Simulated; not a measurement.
Method: DFT PBE, scalar-relativistic, plane waves, PAW. All cells share a 420 eV cutoff and Γ-centred k meshes spaced about 0.3 Å⁻¹ or finer (0.25 for metals, 2π included). No spin polarisation.

Structures of Be2Se3, relaxed with PBE:

A.

```
Be Se
1.0
    -1.79699    4.44009    3.00298
     1.79699   -4.44009    3.00298
     1.79699    4.44009   -3.00298
Be Se
2 3
Direct
  0.56141 0.73291 0.82850
  0.90441 0.73291 0.17150
  0.67609 0.01567 0.66043
  0.35524 0.01567 0.33958
  0.00285 0.00285 0.00000
```

B.

```
Be Se
1.0
     8.05338    0.00000    0.00000
     0.00000    1.83789    3.32331
     0.00000   -1.83789    3.32331
Be Se
2 3
Direct
  0.74678 0.44171 0.44171
  0.25322 0.44171 0.44171
  0.83574 0.77526 0.77526
  0.16426 0.77526 0.77526
  0.50000 0.55574 0.55574
```

C.

```
Be Se
1.0
     3.78260    0.00000    0.00000
     0.00000    3.78260    0.00000
     0.00000    0.00000    7.18757
Be Se
2 3
Cartesian
  0.0000 1.8913 1.3040
  1.8913 0.0000 5.8835
  0.0000 0.0000 0.0000
  1.8913 1.8913 4.7743
  1.8913 1.8913 2.4132
```

With PBE the energies per atom relative to A are: B +73 meV, C +15 meV.

Question: Does r2SCAN, as single points on these cells at 500 eV, keep the order?

Answer: Two of them come within 10 meV/atom on cells that aren't relaxed at this level, so their order isn't resolved.

```
cell  group  coarse PBE screen (meV/atom, to 10)  PBE, fine mesh (meV/atom)  r2SCAN at the PBE cell (meV/atom)  r2SCAN pressure (GPa)  gap PBE (eV)  gap r2SCAN (eV)
   A   Imm2                                    0                          0                                  0                   -0.7          0.00             0.00
   B   Amm2                                  -10                         73                                 70                   -0.9          0.00             0.00
   C  P-4m2                                  -60                         15                                 -9                   -1.0          0.00             0.00
```

Energies count from A, gaps are read on the mesh, and pressure is positive in compression.

For metals, differences of a few meV/atom aren't resolved. With atoms moved at random, B (by 103 meV/atom) fell into a lower structure. A and C had no clear such test and can be saddle points.

Wall-clock times with 5 atoms in the input, where recorded: r2SCAN single point (3 runs), 18 to 61 s each; PBE cell relaxation (3 runs), 45 s to 7.2 min each. They ran on one thread of Intel Xeon Platinum 8488C (Sapphire Rapids). Launch command: `dft run input.yaml --threads 1 --pin off --max-ram 2560MiB --backend cpu --events-out ev --progress --plain --runs-dir out`. The times give a sense of scale, and aren't a controlled comparison. The hosts were shared with other jobs. The program was a development build.
